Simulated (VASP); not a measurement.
# BaO (I4/mmm) in VASP: further runs, part 2 of 2

VASP 6.6.1.

### Step 3. Electrostatic potential, LDA

This run uses another cell than the first one, of 21.12 Å³/atom, 0.972 times its volume.

INCAR

```
SYSTEM = BaO
PREC = Accurate ; ENCUT = 520
EDIFF = 1E-6 ; ISMEAR = 0
SIGMA = 0.02 ; LREAL = .FALSE.
LASPH = .TRUE. ; NELM = 100
ALGO = Fast ; ISIF = 2
LWAVE = .FALSE. ; LCHARG = .TRUE.
GGA = CA ; LVHAR = .TRUE.
```

KPOINTS

```
regular mesh
0
G
  6 6 5
  0 0 0
```

POSCAR

```
BaO                                     
1.0
    3.9488059502      0.0000000000      0.0000000000
    0.0000000000      3.9488059502      0.0000000000
    0.0000000000      0.0000000000      5.4178904297
  Ba              O             
     2     2
Direct
     0.0000000000000000    0.0000000000000000    0.0000000000000000
     0.5000000000000000    0.5000000000000000    0.5000000000000000
     0.5000000000000000    0.5000000000000000    0.0000000000000000
     0.0000000000000000    0.0000000000000000    0.5000000000000000
```

Potentials or basis: VASP PAW LDA potentials, release 64 (Ba_sv, O).

Run with:

```console
$ cat potpaw_LDA.64/Ba_sv/POTCAR potpaw_LDA.64/O/POTCAR > POTCAR
$ mpirun -np 1 vasp_std > vasp.out
```

OUTCAR:

```text
SYSTEM = BaO
   PREC = Accurate
   ENCUT = 520
   EDIFF = 1E-6
   ISMEAR = 0
   LREAL = .FALSE.
   LASPH = .TRUE.
   NELM = 100
   ISIF = 2
   GGA = CA

 ion  position               nearest neighbor table
   1  0.000  0.000  0.000-   4 2.71   4 2.71   3 2.79   3 2.79   3 2.79   3 2.79   2 3.89   2 3.89
                             2 3.89   2 3.89   2 3.89   2 3.89   2 3.89   2 3.89
   2  0.500  0.500  0.500-   3 2.71   3 2.71   4 2.79   4 2.79   4 2.79   4 2.79   1 3.89   1 3.89
                             1 3.89   1 3.89   1 3.89   1 3.89   1 3.89   1 3.89
   3  0.500  0.500  0.000-   2 2.71   2 2.71   1 2.79   1 2.79   1 2.79   1 2.79
   4  0.000  0.000  0.500-   1 2.71   1 2.71   2 2.79   2 2.79   2 2.79   2 2.79

  LATTYP: Found a simple tetragonal cell.
 ALAT       =     3.9488059502
 C/A-ratio  =     1.3720325835

  Lattice vectors:

 A1 = (   3.9488059502,   0.0000000000,   0.0000000000)
 A2 = (   0.0000000000,   3.9488059502,   0.0000000000)
 A3 = (   0.0000000000,   0.0000000000,   5.4178904297)

Analysis of symmetry for initial positions (statically):
=====================================================================
 Subroutine PRICEL returns following result:

  LATTYP: Found a body centered tetragonal cell.
 ALAT       =     3.9488059502
 C/A-ratio  =     1.3720325835

  Lattice vectors:

 A1 = (  -1.9744029751,  -1.9744029751,  -2.7089452149)
 A2 = (   1.9744029751,   1.9744029751,  -2.7089452148)
 A3 = (   1.9744029751,  -1.9744029751,   2.7089452149)

   2 primitive cells build up your supercell.

 Routine SETGRP: Setting up the symmetry group for a
 simple tetragonal supercell.

 Subroutine GETGRP returns: Found 16 space group operations
 (whereof 16 operations were pure point group operations)
 out of a pool of 16 trial point group operations.

The static configuration has the point symmetry D_4h.

Analysis of symmetry for dynamics (positions and initial velocities):
=====================================================================
 Subroutine PRICEL returns following result:

  LATTYP: Found a body centered tetragonal cell.
 ALAT       =     3.9488059502
 C/A-ratio  =     1.3720325835

  Lattice vectors:

 A1 = (  -1.9744029751,  -1.9744029751,  -2.7089452149)
 A2 = (   1.9744029751,   1.9744029751,  -2.7089452148)
 A3 = (   1.9744029751,  -1.9744029751,   2.7089452149)

   2 primitive cells build up your supercell.

 Routine SETGRP: Setting up the symmetry group for a
 simple tetragonal supercell.

 Subroutine GETGRP returns: Found 16 space group operations
 (whereof 16 operations were pure point group operations)
 out of a pool of 16 trial point group operations.

The dynamic configuration has the point symmetry D_4h.

 Subroutine INISYM returns: Found 16 space group operations
 (whereof 16 operations are pure point group operations),
 and found     2 'primitive' translations

----------------------------------------------------------------------------------------

                                     Primitive cell

  volume of cell :      42.2408

  direct lattice vectors                    reciprocal lattice vectors
    -1.974402975 -1.974402975 -2.708945215     0.000000000 -0.253241109 -0.184573685
     1.974402975  1.974402975 -2.708945215     0.253241109  0.000000000 -0.184573685
     1.974402975 -1.974402975  2.708945215     0.253241109 -0.253241109  0.000000000

  length of vectors
     3.890362244  3.890362244  3.890362244     0.313366406  0.313366406  0.358137012

[... 34 lines left out ...]

 Following reciprocal coordinates:
            Coordinates               Weight
  0.000000  0.000000  0.000000      1.000000
  0.166667  0.000000  0.000000      4.000000
  0.333333  0.000000  0.000000      4.000000
  0.500000  0.000000  0.000000      2.000000
  0.166667  0.166667  0.000000      4.000000
  0.333333  0.166667  0.000000      8.000000
[... 16 lines left out ...]
  0.333333  0.000000  0.400000      8.000000
  0.500000  0.000000  0.400000      4.000000
 [... further k-points ...]
   k-points           NKPTS =     30   k-points in BZ     NKDIM =     30   number of bands    NBANDS=     20
   number of dos      NEDOS =    301   number of ions     NIONS =      4
   total plane-waves  NPLWV =  36000
   dimension x,y,z NGX =    30 NGY =   30 NGZ =   40
   dimension x,y,z NGXF=    60 NGYF=   60 NGZF=   80
   ions per type =               2   2
   NGX,Y,Z   is equivalent  to a cutoff of  12.63, 12.63, 12.27 a.u.
   NGXF,Y,Z  is equivalent  to a cutoff of  25.26, 25.26, 24.55 a.u.
 SYSTEM =  BaO
   PREC   = accura    normal or accurate (medium, high low for compatibility)
   ISTART =      0    job   : 0-new  1-cont  2-samecut
   ICHARG =      2    charge: 1-file 2-atom 10-const
   ISPIN  =      1    spin polarized calculation?
   LNONCOLLINEAR =      F non collinear calculations
   LSORBIT =      F    spin-orbit coupling
   LASPH  =      T    aspherical Exc in radial PAW
   ENCUT  =  520.0 eV  38.22 Ry    6.18 a.u.   7.34  7.34 10.07*2*pi/ulx,y,z
   NELM   =    100;   NELMIN=  2; NELMDL= -5     # of ELM steps
   EDIFF  = 0.1E-05   stopping-criterion for ELM
   LREAL  =      F    real-space projection
   EDIFFG = 0.1E-04   stopping-criterion for IOM
   NSW    =      0    number of steps for IOM
   IBRION =     -1    ionic relax: 0-MD 1-quasi-New 2-CG
   NFREE  =      0    steps in history (QN), initial steepest desc. (CG)
   ISIF   =      2    stress and relaxation
   ISYM   =      2    0-nonsym 1-usesym 2-fastsym
   POTIM  = 0.5000    time-step for ionic-motion
   TEBEG  =    0.0;   TEEND  =   0.0 temperature during run
   PSTRESS=    0.0 pullay stress
   NELECT =      32.0000    total number of electrons
   NUPDOWN=      -1.0000    fix difference up-down
   EMIN   =  10.00;   EMAX   =-10.00  energy-range for DOS
   EFERMI =   0.00;   METHOD = LEGACY
   ISMEAR =     0;   SIGMA  =   0.02  broadening in eV -4-tet -1-fermi 0-gaus
   EFERMI_NEDOS =   21; number of points for ismear=-14 and -15
   IALGO  =     68    algorithm
   IMIX   =      4    mixing-type and parameters
     AMIX     =   0.40;   BMIX     =  1.00
     AMIX_MAG =   1.60;   BMIX_MAG =  1.00
  volume/ion in A,a.u.               =      21.12       142.53
  Fermi-wavevector in a.u.,A,eV,Ry     =   1.184507  2.238393 19.089741  1.403056
  Thomas-Fermi vector in A             =   2.320720
   LORBIT       =      0    0 simple, 1 ext, 2 COOP (PROOUT), +10 PAW based schemes
   GGA     = CA    functional components
   LHFCALC =     F    Hartree Fock is set to
   AEXX    =    0.0000 exact exchange contribution
   IVDW    =     0    specifies the selected vdW correction
   LEPSILON=     F    determine dielectric tensor
   LRPA    =     F    only Hartree local field effects (RPA)
 non-spin polarized calculation
 RMM-DIIS sequential band-by-band and
 Gauss-broadening in eV      SIGMA  =   0.02
  energy-cutoff  :      520.00
  volume of cell :       84.48
 maximum number of plane-waves:      2296
 NGX is ok and might be reduce to    30
   NGX = 15   NGY = 15   NGZ = 21

 number of electron      31.9999994 magnetization

 Free energy of the ion-electron system (eV)
  ---------------------------------------------------
  ext. energy  EPLUGINS =         0.00000000
  ---------------------------------------------------
  free energy    TOTEN  =       -26.19187134 eV

  energy without entropy =      -26.19187134  energy(sigma->0) =      -26.19187134

 E-fermi :   1.8115     XC(G=0): -10.0942

 val. band max:        1.7134065581   @ k =   0.0000   0.0000   0.0000
 cond. band min:       3.3138083690   @ k =   0.0000   0.0000   0.0000
 fundamental gap:      1.6004018109
 Fermi energy:         1.8114899767

 k-point     1 :       0.0000    0.0000    0.0000
  band No.  band energies     occupation
      1     -24.1708      2.00000
      2     -23.8062      2.00000
      3     -13.3369      2.00000
      4     -13.1362      2.00000
      5     -10.2336      2.00000
      6      -9.3423      2.00000
[... 541 lines left out ...]
     19       8.4623      0.00000
     20       8.5422      0.00000

 [... further k-points ...]
[... 5 lines left out ...]
  --------------------------------------------------------------------------------------
  -------------------------------------------------------------------------------------
  Total       -1.5522502     -1.5522502      0.0579438      0.0000000     -0.0000000     -0.0000000
  in kB      -29.4381494    -29.4381494      1.0988937      0.0000000     -0.0000000     -0.0000000
  external PRESSURE =     -19.2591351 kB  Pullay stress =       0.0000000 kB

 VOLUME and BASIS-vectors are now :
 -----------------------------------------------------------------------------
  energy-cutoff  :      520.00
  volume of cell :       84.48
      direct lattice vectors                 reciprocal lattice vectors
     3.948805950  0.000000000  0.000000000     0.253241109  0.000000000  0.000000000
     0.000000000  3.948805950  0.000000000     0.000000000  0.253241109  0.000000000
     0.000000000  0.000000000  5.417890430     0.000000000  0.000000000  0.184573685

 POSITION                                       TOTAL-FORCE (eV/Angst)
 -----------------------------------------------------------------------------------
      0.00000      0.00000      0.00000         0.000000      0.000000      0.000000
      1.97440      1.97440      2.70895        -0.000000     -0.000000     -0.000000
      1.97440      1.97440      0.00000        -0.000000     -0.000000      0.000000
      0.00000      0.00000      2.70895         0.000000      0.000000      0.000000
 -----------------------------------------------------------------------------------
    total drift:                                0.000000      0.000000     -0.000000

  FREE ENERGIE OF THE ION-ELECTRON SYSTEM (eV)
  ---------------------------------------------------
  free  energy   TOTEN  =       -26.1918713373 eV

  energy  without entropy=      -26.1918713373  energy(sigma->0) =      -26.19187134
```

It took 27 s on 1 thread of Intel Xeon 6975P-C (Granite Rapids), shared host; peak memory 0.18 GiB.

Results:

```yaml
Free_energy: -26.1919 eV
Pressure: -1.9 GPa
Band_gap_on_the_k_mesh: 1.60 eV
```

Caveat: spin-orbit coupling is left out, which moves the levels of the heavy elements; an odd mesh through Γ misses points on the zone boundary, where band edges often lie.

### Step 4. Relaxation of cell and atoms, PBE

INCAR

```
SYSTEM = BaO
PREC = Accurate ; ENCUT = 600
EDIFF = 1E-6 ; ISMEAR = 0
SIGMA = 0.02 ; LREAL = .FALSE.
LASPH = .TRUE. ; NELM = 100
ALGO = Fast ; ISIF = 3
LWAVE = .FALSE. ; LCHARG = .FALSE.
GGA = PE ; IBRION = 2
NSW = 40 ; EDIFFG = -0.01
LATTICE_CONSTRAINTS = .FALSE. .FALSE. .TRUE.
```

KPOINTS is that of step 3.

POSCAR

```
BaO
1.0
    3.9462098006      0.0000000000      0.0000000000
    0.0000000000      3.9462098006      0.0000000000
    0.0000000000      0.0000000000      5.5807834200
Ba O
2 2
Direct
    0.0000000000      0.0000000000      0.0000000000
    0.5000000000      0.5000000000      0.5000000000
    0.5000000000      0.5000000000      0.0000000000
    0.0000000000      0.0000000000      0.5000000000
```

Potentials or basis: VASP PAW PBE potentials, release 64 (Ba_sv, O).

Run with:

```console
$ cat potpaw_PBE.64/Ba_sv/POTCAR potpaw_PBE.64/O/POTCAR > POTCAR
$ mpirun -np 1 vasp_std > vasp.out
```

Wall time 60 s (1 thread of Intel Xeon 6975P-C (Granite Rapids), shared host); peak memory 0.25 GiB.

It converged, with:

| Item | Value |
| --- | --- |
| Free energy | -23.6192 eV |
| Relaxed volume | 21.94 Å³/atom |
| Relaxed cell | a = 3.946 Å, b = 3.946 Å, c = 5.635 Å, α = 90.00°, β = 90.00°, γ = 90.00° |
| Space group after relaxing (to 0.05 Å) | Fm-3m (No. 225) |
| Energy gained by relaxing | 0.8 meV/atom |
| Ionic steps | 3 |
| Pressure after relaxing | 0.5 GPa |
| Band gap on the k mesh | 2.05 eV |

Step by step:
```
step  energy change (eV)  largest force (eV/Å)  pressure (GPa)  volume (Å³)
   1              0.0000                0.0000            1.21        86.91
   2             -0.0031                0.0000            0.65        87.60
   3             -0.0032                0.0000            0.54        87.76
```

Final structure:
```yaml
crystal:
  lattice:
    - [3.94621, 0.00000, 0.00000]
    - [0.00000, 3.94621, 0.00000]
    - [0.00000, 0.00000, 5.63538]
  atoms:
    - { symbol: Ba, position: [0.00000, 0.00000, 0.00000] }
    - { symbol: Ba, position: [0.50000, 0.50000, 0.50000] }
    - { symbol: O, position: [0.50000, 0.50000, 0.00000] }
    - { symbol: O, position: [0.00000, 0.00000, 0.50000] }
```

Levels at points of the mesh, in eV from the valence-band top:
| k point | band 13 | band 14 | band 15 | band 16 | band 17 | band 18 | band 19 | band 20 |
| --- | --- | --- | --- | --- | --- | --- | --- | --- |
| (0.00, 0.00, 0.00) | -0.27 | -0.12 | -0.12 | -0.06 | 2.08 | 3.39 | 4.64 | 4.70 |
| (0.50, 0.00, 0.00) | -1.24 | -1.24 | -0.40 | -0.40 | 4.73 | 4.73 | 5.64 | 5.64 |
| (0.50, 0.50, 0.00) | -0.11 | -0.11 | 0.00 | 0.00 | 2.05 | 2.05 | 5.83 | 5.83 |

Caveat: spin-orbit coupling is left out, which moves the levels of the heavy elements; an odd mesh through Γ misses points on the zone boundary, where band edges often lie; the run breaks the cell's symmetry a little. A hybrid or GW would open this gap; PBE tends to underestimate it.

### Step 5. The runs side by side

| task | level | potentials or basis | cell | cutoff (eV) | gap on the mesh (eV) | pressure (GPa) |
| --- | --- | --- | --- | --- | --- | --- |
| relaxation of cell and atoms | LDA | VASP PAW LDA potentials, release 64 (Ba_sv, O) | relaxed | 600 | 1.60 | -2.0 |
| electrostatic potential | LDA | VASP PAW LDA potentials, release 64 (Ba_sv, O) | I4/mmm, 21.12 Å³/atom | 520 | 1.60 | -1.9 |
| relaxation of cell and atoms | PBE | VASP PAW PBE potentials, release 64 (Ba_sv, O) | relaxed | 600 | 2.05 | 0.5 |

Alike in all rows: no spin polarisation; k mesh 6 × 6 × 5; smearing gaussian 0.02 eV.

Caveats: spin-orbit coupling is left out, which moves the levels of the heavy elements; an odd mesh through Γ misses points on the zone boundary, where band edges often lie; the run breaks the cell's symmetry a little (some runs).

Total energies depend on the potentials used, so only differences within one code and one set of settings carry meaning.
